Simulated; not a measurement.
Input

```yaml
crystal:
  lattice:
    - [14.0, 0.0, 0.0]
    - [0.0, 14.4, 0.0]
    - [0.0, 0.0, 14.8]
  atoms:
    - { symbol: Au, position: [0.5, 0.5, 0.5], spin: 1.0 }
  symmetry: { detect: false, time_reversal: true }
hamiltonian:
  xc: rpbe
  pseudopotentials:
    kind: paw
    paw:
      Au: "pseudopotentials/Au.paw"
basis:
  ecutwfc: 420
  fft_grid_basis: typed
kpoints:
  mp_grid: { grid: [1, 1, 1], shift: [0, 0, 0] }
magnetization:
  spin_polarized: true
scf:
  occupations: { method: fermi_dirac, width: 0.01 }
```

and its output:

```
Engine: dft, x86_64-unknown-linux-gnu
Pseudopotentials: kind: paw
Pseudopotential: Au, paw, valence charge 19, recommended cutoff 420 eV (normal) 
Functional definition: RPBE
  parameter kappa = 0.804
  parameter beta = 0.06672455060314922
  exchange = rpbe_x(kappa = kappa, mu = beta*pi^2/3)
  correlation = pbe_c(beta = beta)
Crystal: 1 atoms, lattice volume = 2983.680 Å³
Basis set: ecut = 420 eV, 58327 PW (Γ)
Bands: 14, of which v1, the nominal top of the filled ones, is band 10 counted from 1 (9 counted from 0)
Symmetry: 1 space group operations
k-points: 1
Non-local potential: Au, projectors of the file, l = 0: 3, l = 1: 2, l = 2: 2, l = 3: 1
PAW form: soft (Blöchl's): semilocal exchange-correlation on the pseudo side does not see the compensation charge
PAW frozen core: Au, regenerated for the run's functional, and the local potential with it (the file was generated under x = pbe(κ = 0.804, μ = 0.2195149727645171), c = pbe(β = 0.06672455060314922))
PAW one-centre angular grid: Au, 590 points (default); XC on 64 Gauss nodes
Initial density: superposition of atomic densities (neutral atoms: chi_scale 0, normalization atom)
Starting moments: Σ|m| = 1 μB on 1 of 1 site
Initial wavefunctions: pseudopotential atomic-orbital guess
Functional: x = rpbe, c = pbe(β = 0.06672455060314922)
iter 1 solved again at ethr=8.88e-6 eV; its pass at ethr=3.10e-3 eV (dr2=1.69e-3 eV) is discarded
SCF iter   1: F=—  HF=-13160.814585 eV  |F-HF|=—  |Δ(HF+E_count)|=         —  Δρ=4.02e-3 (↑3.81e-3 ↓4.02e-3)  dr2=1.85e-3  dr2_m=4.19e-1  M=1.000 μB ∫|m|=1.000 μB  β_m=0.30  ethr=8.88e-6  ⟨swp⟩=3.0  Hψ=252  notcnv=0
spin=Collinear: Resta preconditioning applied to the charge; magnetization (m = ρ↑ − ρ↓) channel mixes plain (no charge-response kernel on spin).
SCF iter   2: F=—  HF=-13160.907572 eV  |F-HF|=—  |Δ(HF+E_count)|=   9.30e-2  Δρ=2.94e-3 (↑2.88e-3 ↓2.94e-3)  dr2=2.12e-4  dr2_m=2.32e-1  M=1.000 μB ∫|m|=1.001 μB  β_m=0.30  ethr=8.88e-6  ⟨swp⟩=4.0  Hψ=62  notcnv=0
spin-set hold released at iteration 2 (site moments show no strong build): the magnetisation degrees of freedom join the quasi-Newton model from the next iteration; the mixer history was kept
SCF iter   3: F=—  HF=-13160.959296 eV  |F-HF|=—  |Δ(HF+E_count)|=   5.17e-2  Δρ=2.17e-3 (↑2.17e-3 ↓2.16e-3)  dr2=1.51e-5  dr2_m=1.29e-1  M=1.000 μB ∫|m|=1.013 μB  β_m=0.06  ethr=1.11e-6  ⟨swp⟩=3.0  Hψ=71  notcnv=0
SCF iter   4: F=—  HF=-13160.981629 eV  |F-HF|=—  |Δ(HF+E_count)|=   2.23e-2  Δρ=1.81e-3 (↑1.81e-3 ↓1.69e-3)  dr2=4.43e-4  dr2_m=8.37e-2  M=1.000 μB ∫|m|=1.022 μB  β_m=0.47  ethr=7.94e-8  ⟨swp⟩=3.5  Hψ=81  notcnv=0
SCF iter   5: F=—  HF=-13161.022828 eV  |F-HF|=—  |Δ(HF+E_count)|=   4.12e-2  Δρ=7.28e-4 (↑7.28e-4 ↓3.07e-4)  dr2=1.17e-2  dr2_m=6.69e-3  M=1.000 μB ∫|m|=1.055 μB  β_m=0.62  ethr=7.94e-8  ⟨swp⟩=6.0  Hψ=98  notcnv=0
SCF iter   6: F=—  HF=-13161.024320 eV  |F-HF|=—  |Δ(HF+E_count)|=   1.49e-3  Δρ=3.57e-5 (↑3.57e-5 ↓3.44e-5)  dr2=1.46e-4  dr2_m=5.38e-6  M=1.000 μB ∫|m|=1.074 μB  β_m=0.58  ethr=7.94e-8  ⟨swp⟩=6.0  Hψ=103  notcnv=0
SCF iter   7: F=—  HF=-13161.024355 eV  |F-HF|=—  |Δ(HF+E_count)|=   3.50e-5  Δρ=1.22e-5 (↑1.22e-5 ↓8.44e-6)  dr2=1.12e-6  dr2_m=2.41e-6  M=1.000 μB ∫|m|=1.074 μB  β_m=0.69  ethr=7.94e-8  ⟨swp⟩=3.5  Hψ=67  notcnv=0
SCF iter   8: F=—  HF=-13161.024375 eV  |F-HF|=—  |Δ(HF+E_count)|=   2.01e-5  Δρ=3.76e-6 (↑3.76e-6 ↓2.67e-6)  dr2=1.28e-6  dr2_m=1.50e-7  M=1.000 μB ∫|m|=1.074 μB  β_m=0.62  ethr=5.88e-9  ⟨swp⟩=3.0  Hψ=64  notcnv=0
SCF iter   9: F=—  HF=-13161.024377 eV  |F-HF|=—  |Δ(HF+E_count)|=   2.69e-6  Δρ=5.52e-7 (↑5.52e-7 ↓3.69e-7)  dr2=1.83e-8  dr2_m=3.15e-9  M=1.000 μB ∫|m|=1.074 μB  β_m=0.68  ethr=5.26e-10  ⟨swp⟩=2.0  Hψ=89  notcnv=0
SCF iter  10: F=—  HF=-13161.024377 eV  |F-HF|=—  |Δ(HF+E_count)|=   6.62e-8  Δρ=1.55e-7 (↑1.55e-7 ↓5.49e-8)  dr2=1.83e-10  dr2_m=2.18e-10  M=1.000 μB ∫|m|=1.074 μB  β_m=0.84  ethr=9.62e-11  ⟨swp⟩=2.0  Hψ=55  notcnv=0
iter 11 met the thresholds in force, and the SCF goes on: an eigenvalue changes by 1.28 meV, over its tolerance of 0.50 meV (output.eigenvalues, Limitations)
SCF iter  11: F=-13161.024377 eV  HF=-13161.024377 eV  |F-HF|=4.80e-10  |Δ(HF+E_count)|=   3.36e-8  Δρ=1.87e-8 (↑1.07e-8 ↓1.87e-8)  dr2=2.65e-11  dr2_m=1.71e-12  M=1.000 μB ∫|m|=1.074 μB  β_m=0.81  ethr=1.00e-12  ⟨swp⟩=2.5  Hψ=56  notcnv=0
SCF iter  12: F=-13161.024377 eV  HF=-13161.024377 eV  |F-HF|=5.46e-11  |Δ(HF+E_count)|=  4.57e-10  Δρ=5.39e-9 (↑3.76e-9 ↓5.39e-9)  dr2=2.47e-12  dr2_m=1.35e-13  M=1.000 μB ∫|m|=1.074 μB  ethr=1.00e-12  ⟨swp⟩=1.0  Hψ=64  notcnv=0
SCF 1 converged in 12 iterations: F = -13161.024377 eV  dr2 = 2.47e-12
iteration 12: the least curvature of the free energy that was read at this close is 0.695 (0.896 in the run's own bands): not negative
SCF converged after 12 iterations
an eigenvalue changed by more than its tolerance at an iteration that met the thresholds in force, so the SCF went on 1 time: the last check found none over its tolerance
Magnetization: 1.0000 μB (10.0000 up, 9.0000 down)
Absolute magnetization: 1.0643 μB (∫|ρ↑−ρ↓|, with the PAW one-centre terms)
Spin contamination: 0.0013 ħ² per cell (⟨S²⟩ above its minimum at these occupations)
Per-site moments (μB) at R_I (Å): [(0.9999899380960114, 5.775)]
Free energy (F): -13161.024377 eV
Harris-Foulkes:  -13161.024377 eV  (|F-HF|=5.46e-11)
Internal energy: -13161.024377 eV  (E = F + TS)
E sigma→0 (E₀):  -13161.024377 eV
Fermi energy:    -5.467790 eV
--- Per-component energies (eV) ---
  E_band       = -644.658827
  E_kinetic    = 608.119096
  E_local      = -6076.057784  (includes V_loc(G=0)·N_el)
  E_nonlocal   = 76.393804
  E_hartree    = 2691.580908
  E_xc         = -225.643477
  E_vxc        = -270.700324  (∫ρ·V_xc dr)
  E_paw        = -9723.521644  (= ΣΔE_a)
  E_vpaw       = -365.577037  (= ΣTr[D̂ρ^β])
  E_aug_tail   = 0.001476  (compensation charges beyond the density's cutoff)
  E_ewald      = -511.849552
  E_core_change = -0.047204  (= ΣΔE_core)
  E_smearing   = -0.000000  (= −TS)
  E_closure    = -0.000000  (closes the sum)
  Σ components = -13161.024377   (vs F -13161.024377, Δ=0.00e0)
--- Band table (eV) ---
  k-point 0 ↑: bands = ["-107.8934", "-59.4489", "-59.4489", "-59.4488", "-6.7845", "-6.7845", "-6.7845", "-6.7845", "-6.7845", "-5.8373", "-0.8430", "-0.8417", "-0.8398", "-0.0695"]
  k-point 0 ↓: bands = ["-107.8924", "-59.4405", "-59.4405", "-59.4405", "-6.4891", "-6.4891", "-6.4891", "-6.4891", "-6.4891", "-5.0983", "-0.3265", "-0.3240", "-0.3209", "0.0938"]
```

The run behind this needed 18 s of wall time on 2 threads (processor not recorded). The program was a development build.
